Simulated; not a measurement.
# FeAs, rocksalt type: two electronic states of one cell, part 2 of 2

An SCF can end in more than one state. Here FeAs, rocksalt type, a structure type of another compound, with these elements put in, is run from each state found earlier: which lies lowest, and what else changes?

DFT, r2SCAN, with U_eff = 4.06 eV on atom 1 d, plane waves, PAW. The steps go on from the part before.

## Step 4: Run from state B

input.yaml

```yaml
crystal:
  lattice:
    - [0.0, 2.63693569, 2.63693569]
    - [2.63693569, 0.0, 2.63693569]
    - [2.63693569, 2.63693569, 0.0]
  atoms:
    - { symbol: Fe, position: [0.0, 0.0, 0.0], spin: 1.08 }
    - { symbol: As, position: [0.5, 0.5, 0.5], spin: 1.08 }
  symmetry: { detect: false, time_reversal: true }
kpoints:
  mp_grid: { grid: [8, 8, 8], shift: [0, 0, 0] }
magnetization:
  spin_polarized: true
scf:
  occupations: { method: gaussian, width: 0.0573 }
  lower_state_search: "off"
  max_iter: 200
hamiltonian:
  pseudopotentials: { kind: paw }
  xc: r2scan
  hubbard:
    projectors: all-electron-ortho-atomic
    sites: [{ species: Fe, l: d, u_eff: 4.06 }]
basis:
  ecutwfc: 500
  fft_grid_basis: typed
output:
  forces: true
  stress: true
  eigenvalues: true
  bader: true
  populations: true
  elf: true
  write_potential: true
  volumetric_format: npy
  dos:
    e_range: [-12, 8]
    de: 0.05
    projected: { site_lists: { As: [As], Fe: [Fe] } }
checkpoint:
  read: saved_state
```

The program printed:

```text
Warning: RAYON_NUM_THREADS=1 ignored (pool sized by the plan → 1); use --threads N
Fe: projections on atomic orbitals take those of the free atom [Ne] 3s2 3p6 3d6 4s2, of charge +0.00 (hamiltonian.pseudopotentials.projection_atoms); the dataset's partial waves leave at most 1.1e-6 of an orbital's norm unspanned inside its sphere
As: projections on atomic orbitals take those of the free atom [Ar] 3d10 4s2 4p3, of charge +0.00 (hamiltonian.pseudopotentials.projection_atoms); the dataset's partial waves leave at most 1.7e-6 of an orbital's norm unspanned inside its sphere
Engine: dft, x86_64-unknown-linux-gnu
Pseudopotentials: kind: paw
Pseudopotential: Fe, paw, valence charge 16, recommended cutoff 500 eV (meta_gga), Fe.paw
Pseudopotential: As, paw, valence charge 15, recommended cutoff 500 eV (meta_gga), As.paw
Functional definition: r2SCAN
  parameter k0 = 0.174
  parameter k1 = 0.065
  parameter a1 = 4.9479
  exchange = r2scan_x(k0 = k0, k1 = k1, a1 = a1)
  correlation = r2scan_c
Crystal: 2 atoms, lattice volume = 36.671 Å³
Basis set: ecut = 500 eV, 941 PW (Γ), exchange–correlation on 120×120×120 points (64 copies of the dense FFT grid, shifted against one another)
Bands: 21, of which v1, the nominal top of the filled ones, is band 16 counted from 1 (15 counted from 0)
Symmetry: 1 space group operations
k-points: 260 of 512 (time reversal used)
Non-local potential: Fe, projectors of the file, l = 0: 3, l = 1: 2, l = 2: 3, l = 3: 1
Non-local potential: As, projectors of the file, l = 0: 2, l = 1: 2, l = 2: 3, l = 3: 1
PAW form: soft (Blöchl's): semilocal exchange-correlation on the pseudo side does not see the compensation charge
PAW frozen core: Fe, regenerated for the run's functional (the file was generated under x = pbe(κ = 0.804, μ = 0.2195149727645171), c = pbe(β = 0.06672455060314922))
PAW frozen core: As, regenerated for the run's functional (the file was generated under x = pbe(κ = 0.804, μ = 0.2195149727645171), c = pbe(β = 0.06672455060314922))
PAW one-centre angular grid: Fe, 590 points (default); XC on 160 Gauss nodes
PAW one-centre angular grid: As, 590 points (default); XC on 160 Gauss nodes
Initial density: read from a saved state, or passed on in memory by an earlier SCF of this step, an earlier step, the calling program or the single point that the run made first
Starting moments: Σ|m| = 2.16 μB on 2 of 2 sites; this step starts from the density that it was given
Initial wavefunctions: pseudopotential atomic-orbital guess
Functional: x = r2scan, c = r2scan; τ floored in thin density (d = 2e-4 eV/Å³)
iter 1 solved again at ethr=2.29e-5 eV; its pass at ethr=3.10e-3 eV (dr2=7.10e-3 eV) is discarded
SCF iter   1: F=-9348.392459 eV  HF=-9348.114525 eV  |F-HF|=2.78e-1  |Δ(HF+E_count)|=         —  Δρ=1.79e-2 (↑7.19e-3 ↓1.79e-2)  dr2=7.07e-3  dr2_τ=1.76e-3  dr2_m=4.26e-2  M=3.737 μB ∫|m|=3.777 μB  β_m=0.30  ethr=2.29e-5  ⟨swp⟩=1.5  Hψ=62088  notcnv=0
preconditioner: auto → Kerker (q_TF=auto, 2.653 Å⁻¹)  [metal: Δε(μ)=0.026 eV  Ē_g=10.455 eV  σ=0.057 eV  W_gap=0.25  n_scr=14 (ndim 8)  ℏωp=22.1 eV  f_vac=0.002  D(μ)=1.20/eV (n_scr^D=14)]
spin=Collinear: Kerker preconditioning applied to the charge; magnetization (m = ρ↑ − ρ↓) channel mixes plain (no charge-response kernel on spin).
SCF iter   2: F=-9348.417368 eV  HF=-9348.136363 eV  |F-HF|=2.81e-1  |Δ(HF+E_count)|=   2.18e-2  Δρ=1.27e-2 (↑5.15e-3 ↓1.27e-2)  dr2=3.15e-3  dr2_τ=9.36e-3  dr2_m=2.17e-2  M=3.739 μB ∫|m|=3.781 μB  β_m=0.30  ethr=2.28e-5  ⟨swp⟩=2.6  Hψ=26801  notcnv=0  defer=5  κ⁻¹=1.0e0(r=1)
SCF iter   3: F=-9348.424437 eV  HF=-9348.288730 eV  |F-HF|=1.36e-1  |Δ(HF+E_count)|=   1.52e-1  Δρ=8.23e-3 (↑3.96e-3 ↓8.23e-3)  dr2=8.16e-4  dr2_τ=4.02e-3  dr2_m=1.10e-2  M=3.729 μB ∫|m|=3.779 μB  β_m=0.30  ethr=1.02e-5  ⟨swp⟩=2.0  Hψ=23887  notcnv=0  defer=9  κ⁻¹=3.8e-1(r=2)
SCF iter   4: F=-9348.429017 eV  HF=-9348.358502 eV  |F-HF|=7.05e-2  |Δ(HF+E_count)|=   6.98e-2  Δρ=4.97e-3 (↑3.41e-3 ↓4.97e-3)  dr2=1.31e-4  dr2_τ=1.64e-3  dr2_m=5.70e-3  M=3.719 μB ∫|m|=3.777 μB  β_m=0.30  ethr=2.63e-6  ⟨swp⟩=2.0  Hψ=23981  notcnv=0  defer=11  κ⁻¹=4.5e-2(r=3)
SCF iter   5: F=-9348.431553 eV  HF=-9348.394620 eV  |F-HF|=3.69e-2  |Δ(HF+E_count)|=   3.61e-2  Δρ=3.03e-3 (↑2.96e-3 ↓3.03e-3)  dr2=2.96e-5  dr2_τ=7.32e-4  dr2_m=3.00e-3  M=3.710 μB ∫|m|=3.775 μB  β_m=0.30  ethr=4.23e-7  ⟨swp⟩=2.5  Hψ=24391  notcnv=0  defer=11  κ⁻¹=5.2e-4(r=4)
SCF iter   6: F=-9348.432875 eV  HF=-9348.413369 eV  |F-HF|=1.95e-2  |Δ(HF+E_count)|=   1.87e-2  Δρ=2.20e-3 (↑2.13e-3 ↓2.20e-3)  dr2=4.30e-5  dr2_τ=3.65e-4  dr2_m=1.57e-3  M=3.705 μB ∫|m|=3.774 μB  β_m=0.30  ethr=9.56e-8  ⟨swp⟩=3.0  Hψ=23289  notcnv=0  defer=11  κ⁻¹=1.7e-4(r=5)
SCF iter   7: F=-9348.433547 eV  HF=-9348.423260 eV  |F-HF|=1.03e-2  |Δ(HF+E_count)|=   9.89e-3  Δρ=1.65e-3 (↑1.59e-3 ↓1.65e-3)  dr2=1.34e-4  dr2_τ=1.82e-4  dr2_m=8.56e-4  M=3.699 μB ∫|m|=3.772 μB  β_m=0.30  ethr=9.56e-8  ⟨swp⟩=2.6  Hψ=22157  notcnv=0  defer=11  κ⁻¹=1.1e-4(r=6)
SCF iter   8: F=-9348.433906 eV  HF=-9348.428779 eV  |F-HF|=5.13e-3  |Δ(HF+E_count)|=   5.52e-3  Δρ=1.30e-3 (↑1.13e-3 ↓1.30e-3)  dr2=1.21e-4  dr2_τ=9.30e-5  dr2_m=4.74e-4  M=3.695 μB ∫|m|=3.771 μB  β_m=0.30  ethr=9.56e-8  ⟨swp⟩=2.1  Hψ=21773  notcnv=0  defer=11  κ⁻¹=5.1e-5(r=7)
SCF iter   9: F=-9348.434159 eV  HF=-9348.431588 eV  |F-HF|=2.57e-3  |Δ(HF+E_count)|=   2.81e-3  Δρ=9.46e-4 (↑8.42e-4 ↓9.46e-4)  dr2=2.96e-5  dr2_τ=4.75e-5  dr2_m=2.62e-4  M=3.692 μB ∫|m|=3.771 μB  β_m=0.30  ethr=9.56e-8  ⟨swp⟩=2.0  Hψ=20747  notcnv=0  defer=11  κ⁻¹=1.7e-5(r=8)
SCF iter  10: F=-9348.434257 eV  HF=-9348.432908 eV  |F-HF|=1.35e-3  |Δ(HF+E_count)|=   1.32e-3  Δρ=8.50e-4 (↑6.36e-4 ↓8.50e-4)  dr2=7.90e-5  dr2_τ=2.44e-5  dr2_m=1.71e-4  M=3.688 μB ∫|m|=3.770 μB  β_m=0.30  ethr=9.54e-8  ⟨swp⟩=2.0  Hψ=19039  notcnv=0  defer=11  κ⁻¹=4.4e-6(r=8)
SCF iter  11: F=-9348.434281 eV  HF=-9348.433631 eV  |F-HF|=6.49e-4  |Δ(HF+E_count)|=   7.23e-4  Δρ=8.93e-4 (↑5.12e-4 ↓8.93e-4)  dr2=1.99e-4  dr2_τ=1.40e-5  dr2_m=1.33e-4  M=3.683 μB ∫|m|=3.769 μB  β_m=0.30  ethr=9.54e-8  ⟨swp⟩=2.0  Hψ=14314  notcnv=0  defer=11  κ⁻¹=1.8e-5(r=8)
SCF iter  12: F=-9348.434226 eV  HF=-9348.434060 eV  |F-HF|=1.66e-4  |Δ(HF+E_count)|=   4.29e-4  Δρ=1.06e-3 (↑4.56e-4 ↓1.06e-3)  dr2=4.30e-4  dr2_τ=1.00e-5  dr2_m=1.24e-4  M=3.678 μB ∫|m|=3.767 μB  β_m=0.30  ethr=9.54e-8  ⟨swp⟩=2.0  Hψ=14324  notcnv=0  defer=11  κ⁻¹=5.0e-6(r=8)
SCF iter  13: F=-9348.434162 eV  HF=-9348.434327 eV  |F-HF|=1.65e-4  |Δ(HF+E_count)|=   2.67e-4  Δρ=1.19e-3 (↑4.37e-4 ↓1.19e-3)  dr2=6.44e-4  dr2_τ=8.91e-6  dr2_m=1.21e-4  M=3.674 μB ∫|m|=3.764 μB  β_m=0.30  ethr=9.54e-8  ⟨swp⟩=2.0  Hψ=14301  notcnv=0  defer=11  κ⁻¹=5.1e-6(r=8)
SCF iter  14: F=-9348.433992 eV  HF=-9348.434536 eV  |F-HF|=5.44e-4  |Δ(HF+E_count)|=   2.09e-4  Δρ=1.43e-3 (↑5.00e-4 ↓1.43e-3)  dr2=1.05e-3  dr2_τ=1.01e-5  dr2_m=1.35e-4  M=3.668 μB ∫|m|=3.761 μB  β_m=0.30  ethr=9.54e-8  ⟨swp⟩=2.0  Hψ=13325  notcnv=0  defer=11  κ⁻¹=7.2e-7(r=8)
SCF iter  15: F=-9348.433726 eV  HF=-9348.434729 eV  |F-HF|=1.00e-3  |Δ(HF+E_count)|=   1.93e-4  Δρ=1.70e-3 (↑6.10e-4 ↓1.70e-3)  dr2=1.63e-3  dr2_τ=1.30e-5  dr2_m=1.57e-4  M=3.662 μB ∫|m|=3.758 μB  β_m=1.20  ethr=9.54e-8  ⟨swp⟩=1.8  Hψ=15101  notcnv=0  defer=11
Mixer restart at iter 15: flushing history
spin-set hold released at iteration 15 (site moments' squared step at or under half its running peak, from the soft ceiling on): the magnetisation degrees of freedom join the quasi-Newton model from the next iteration; the mixer history was flushed
SCF iter  16: F=-9348.434425 eV  HF=-9348.434612 eV  |F-HF|=1.87e-4  |Δ(HF+E_count)|=   1.17e-4  Δρ=7.14e-4 (↑6.52e-4 ↓7.14e-4)  dr2=6.62e-4  dr2_τ=3.61e-6  dr2_m=3.63e-6  M=3.657 μB ∫|m|=3.758 μB  β_m=1.20  ethr=9.54e-8  ⟨swp⟩=2.0  Hψ=20131  notcnv=0  defer=11  κ⁻¹=1.0e0(r=1)
SCF iter  17: F=-9348.434728 eV  HF=-9348.434694 eV  |F-HF|=3.31e-5  |Δ(HF+E_count)|=   8.24e-5  Δρ=4.79e-4 (↑3.62e-4 ↓4.79e-4)  dr2=1.79e-4  dr2_τ=1.12e-6  dr2_m=6.85e-6  M=3.653 μB ∫|m|=3.759 μB  β_m=1.20  ethr=9.54e-8  ⟨swp⟩=2.0  Hψ=19069  notcnv=0  defer=11  κ⁻¹=1.3e-1(r=2)
SCF iter  18: F=-9348.434813 eV  HF=-9348.434763 eV  |F-HF|=4.98e-5  |Δ(HF+E_count)|=   6.90e-5  Δρ=3.51e-4 (↑2.47e-4 ↓3.51e-4)  dr2=9.65e-5  dr2_τ=7.40e-7  dr2_m=2.93e-6  M=3.649 μB ∫|m|=3.756 μB  β_m=1.20  ethr=9.54e-8  ⟨swp⟩=2.0  Hψ=19019  notcnv=0  defer=11  κ⁻¹=1.5e-2(r=3)
SCF iter  19: F=-9348.434978 eV  HF=-9348.434954 eV  |F-HF|=2.43e-5  |Δ(HF+E_count)|=   1.90e-4  Δρ=1.23e-4 (↑1.23e-4 ↓9.12e-5)  dr2=7.10e-6  dr2_τ=2.15e-7  dr2_m=5.20e-7  M=3.638 μB ∫|m|=3.749 μB  β_m=1.20  ethr=9.54e-8  ⟨swp⟩=2.4  Hψ=19328  notcnv=0  defer=11  κ⁻¹=2.7e-3(r=4)
SCF iter  20: F=-9348.435007 eV  HF=-9348.435000 eV  |F-HF|=7.58e-6  |Δ(HF+E_count)|=   4.57e-5  Δρ=9.14e-5 (↑9.14e-5 ↓8.76e-5)  dr2=6.81e-6  dr2_τ=9.02e-8  dr2_m=5.97e-8  M=3.636 μB ∫|m|=3.747 μB  β_m=1.20  ethr=2.29e-8  ⟨swp⟩=2.0  Hψ=19441  notcnv=0  defer=11  κ⁻¹=1.7e-3(r=5)
SCF iter  21: F=-9348.435028 eV  HF=-9348.435023 eV  |F-HF|=4.82e-6  |Δ(HF+E_count)|=   2.35e-5  Δρ=1.03e-4 (↑4.60e-5 ↓1.03e-4)  dr2=1.84e-6  dr2_τ=7.22e-8  dr2_m=8.38e-7  M=3.634 μB ∫|m|=3.744 μB  β_m=1.20  ethr=2.20e-8  ⟨swp⟩=2.0  Hψ=18856  notcnv=0  defer=11  κ⁻¹=2.8e-4(r=6)
SCF iter  22: F=-9348.435040 eV  HF=-9348.435037 eV  |F-HF|=2.86e-6  |Δ(HF+E_count)|=   1.37e-5  Δρ=5.66e-5 (↑5.26e-5 ↓5.66e-5)  dr2=1.18e-6  dr2_τ=4.23e-8  dr2_m=1.77e-8  M=3.631 μB ∫|m|=3.742 μB  β_m=1.20  ethr=5.94e-9  ⟨swp⟩=2.2  Hψ=19062  notcnv=0  defer=11  κ⁻¹=2.2e-4(r=7)
SCF iter  23: F=-9348.435040 eV  HF=-9348.435039 eV  |F-HF|=7.63e-7  |Δ(HF+E_count)|=   2.62e-6  Δρ=5.78e-5 (↑2.83e-5 ↓5.78e-5)  dr2=1.26e-6  dr2_τ=2.11e-8  dr2_m=9.89e-8  M=3.630 μB ∫|m|=3.742 μB  β_m=1.20  ethr=3.81e-9  ⟨swp⟩=2.0  Hψ=18593  notcnv=0  defer=13  κ⁻¹=1.5e-4(r=8)
SCF iter  24: F=-9348.435042 eV  HF=-9348.435042 eV  |F-HF|=1.28e-8  |Δ(HF+E_count)|=   2.51e-6  Δρ=1.19e-5 (↑1.19e-5 ↓1.14e-5)  dr2=1.21e-7  dr2_τ=1.75e-9  dr2_m=5.19e-9  M=3.629 μB ∫|m|=3.741 μB  β_m=1.20  ethr=3.81e-9  ⟨swp⟩=2.0  Hψ=18764  notcnv=0  defer=13  κ⁻¹=9.8e-5(r=8)
SCF iter  25: F=-9348.435042 eV  HF=-9348.435042 eV  |F-HF|=2.98e-8  |Δ(HF+E_count)|=   3.18e-8  Δρ=6.78e-6 (↑6.31e-6 ↓6.78e-6)  dr2=3.61e-8  dr2_τ=5.32e-10  dr2_m=6.11e-10  M=3.629 μB ∫|m|=3.741 μB  ethr=3.23e-10  ⟨swp⟩=8.6  Hψ=70692  notcnv=0
SCF 1 converged in 25 iterations: F = -9348.435042 eV  dr2 = 3.61e-8
this state was not tested for a lower state beside it, because the mixer in use, unlike msr1, does not test its closes by its own steps (another_mixer; see scf.mixing.algorithm and scf.lower_state_search)
SCF converged after 25 iterations
Magnetization: 3.6291 μB (17.3146 up, 13.6854 down)
Absolute magnetization: 3.7417 μB (∫|ρ↑−ρ↓|, with the PAW one-centre terms)
Spin contamination: 0.1295 ħ² per cell (⟨S²⟩ above its minimum at these occupations)
Per-site moments (μB) at R_I (Å): [(3.5124381519633827, 1.087735972125), (-0.038779250780629874, 1.087735972125)]
Free energy (F): -9348.435042 eV
Harris-Foulkes:  -9348.435042 eV  (|F-HF|=2.98e-8)
Internal energy: -9348.433089 eV  (E = F + TS)
E sigma→0 (E₀):  -9348.434066 eV
Entropy (-TS):   -0.001953 eV (-0.976 meV/atom)
Fermi energy:    12.122659 eV
--- Per-component energies (eV) ---
  E_band       = -582.736788
  E_kinetic    = 443.430832
  E_local      = -4188.188044  (includes V_loc(G=0)·N_el)
  E_nonlocal   = -437.611483
  E_hartree    = 1974.728552
  E_xc         = -184.246830
  E_vxc        = -247.388247  (∫ρ·V_xc dr)
  E_hubbard    = 1.052878  (on-site DFT+U / exact-exchange correction)
  E_vhub       = -10.663397  (the Hubbard potential's part of the band-sum identity)
  E_paw        = -3231.088116  (= ΣΔE_a)
  E_vpaw       = -107.832396  (= ΣTr[D̂ρ^β])
  E_aug_tail   = 0.000251  (compensation charges beyond the density's cutoff)
  E_vtau       = 16.063698  (kinetic-family band-sum trace: ∫τ·v_τ [+ j·A + Jᵃ·Aᵃ] dr)
  E_ewald      = -3724.764245
  E_core_change = -1.746883  (= ΣΔE_core)
  E_smearing   = -0.001953  (= −TS)
  E_closure    = -0.000000  (closes the sum)
  Σ components = -9348.435042   (vs F -9348.435042, Δ=0.00e0)
--- Forces (eV/Å), atoms counted from 1 ---
  atom   1  Fe     0.00000000     0.00000000     0.00000001
  atom   2  As    -0.00000000     0.00000001    -0.00000000
  max |Σ_I F_I| component: 1.25e-8 eV/Å
--- Stress (GPa, compression-positive) ---
        2.604000      -0.000060      -0.000096
        0.000053       2.604626      -0.000027
       -0.000118       0.000023      -2.098720
  P = ⅓ Tr σ = 1.0366 GPa (10.366 kbar)
--- Band table (eV; the first three rows and the last of 520) ---
  k-point 0 ↑: bands = ["-82.0729", "-47.3707", "-46.4601", "-46.4600", "-24.1453", "-24.1330", "-24.1237", "-24.1162", "-24.1162", "-1.3887", "4.9609", "4.9609", "5.2331", "5.4184", "6.4782", "12.6230", "12.6547", "12.6547", "16.2453", "21.1410", "21.1410"]
  k-point 1 ↑: bands = ["-82.0729", "-47.3710", "-46.4604", "-46.4601", "-24.1450", "-24.1326", "-24.1234", "-24.1159", "-24.1158", "-1.1746", "4.9410", "4.9865", "5.2307", "5.3711", "6.4006", "11.2134", "12.7392", "12.7849", "17.2768", "20.2401", "21.0756"]
  k-point 2 ↑: bands = ["-82.0728", "-47.3715", "-46.4614", "-46.4603", "-24.1443", "-24.1318", "-24.1226", "-24.1152", "-24.1148", "-0.5687", "4.8274", "5.0384", "5.1165", "5.3889", "6.2385", "9.0365", "13.0198", "13.1234", "17.2170", "19.5596", "19.6453"]
  k-point 259 ↓: bands = ["-76.8129", "-41.7693", "-41.5086", "-41.5056", "-24.1390", "-24.1282", "-24.1253", "-24.1166", "-24.1157", "0.6945", "5.8465", "7.9181", "9.3767", "13.6613", "14.3722", "14.9742", "15.4610", "16.0940", "16.6595", "18.4118", "18.4587"]
Occupation matrices written to <dir>
--- Löwdin populations: 2 sites ---
  site symbol       q [e]    m [muB]
     0     Fe     14.9373     3.6176
     1     As     15.9232    -0.0104
  spilling = 0.004503 (of n_electrons = 31.000000)
--- Bader charges: 2 sites ---
  site symbol  charge [e]  shift [e]    m [muB]
     0     Fe      0.8387     0.0005     3.6392
     1     As     -0.8387     0.0005    -0.0100
  estimated error of the sums over rays = 3.6e-4 e
```

Wall time 3 min (1 thread of an x86-64 CPU, shared host); peak memory 1 GiB.

## Step 5: State B: levels and charges

Counts of states in windows (eV from the Fermi level; tetrahedra), total and projected:

```
from    to  total    up  down  As p  Fe s  Fe d
-8.0  -7.0   1.98  1.98  0.00  0.16  0.02  1.78
-7.0  -6.0   2.12  2.12  0.01  0.09  0.01  2.01
-6.0  -5.0   1.47  0.92  0.54  0.54  0.09  0.79
-5.0  -4.0   1.21  0.55  0.66  0.66  0.11  0.38
-4.0  -3.0   1.27  0.37  0.90  0.66  0.05  0.48
-3.0  -2.0   1.12  0.44  0.69  0.74  0.04  0.28
-2.0  -1.0   0.97  0.53  0.44  0.62  0.04  0.25
-1.0   0.0   0.94  0.49  0.44  0.61  0.03  0.23
 0.0   1.0   1.11  0.46  0.66  0.57  0.03  0.44
 1.0   2.0   1.06  0.18  0.88  0.31  0.04  0.62
 2.0   3.0   2.09  0.10  2.00  0.20  0.10  1.70
 3.0   4.0   1.04  0.18  0.86  0.12  0.13  0.70
 4.0   5.0   0.67  0.50  0.17  0.11  0.22  0.03
```

By element, from the tables in the log (a charge is positive for electrons lost): Löwdin charges also hold the electrons that the projection spills.

```
element  atoms  Bader charge (e)  Bader volume (Å³)  Löwdin charge (e)  Bader moment, size (μB)
     Fe      1             +0.84               12.7              +1.06                     3.64
     As      1             -0.84               24.0              -0.92                     0.01
```

Löwdin charges rest on a small set of atomic orbitals that misses 0.5 % of the electrons, so they need not add up to the cell's charge and can differ from Bader's even in sign.

Occupation eigenvalues of the Hubbard shells:

```
atom  shell  spin               eigenvalues
 Fe1      d    up  0.96 0.97 1.00 1.00 1.00
 Fe1      d  down  0.03 0.03 0.03 0.40 0.87
```

The main site moments: Fe1 up.

## Step 6: The states side by side

This closing draws on all 2 parts.

```
state  free energy (meV/atom)  largest site moment (μB)  size of the net moment (μB/cell)  gap (eV)  pressure (GPa)  largest force (eV/Å)  SCF cycles
    A                     0.0                      3.43                              3.09     metal            -0.5                  0.00          32
    B                    98.9                      3.51                              3.63     metal             1.0                  0.00          25
```

What this shows: State A wins by 98.9 meV per atom over B. At the same volume their pressures differ by 1.5 GPa. Every run converged, so convergence alone does not show that a state is the lowest.
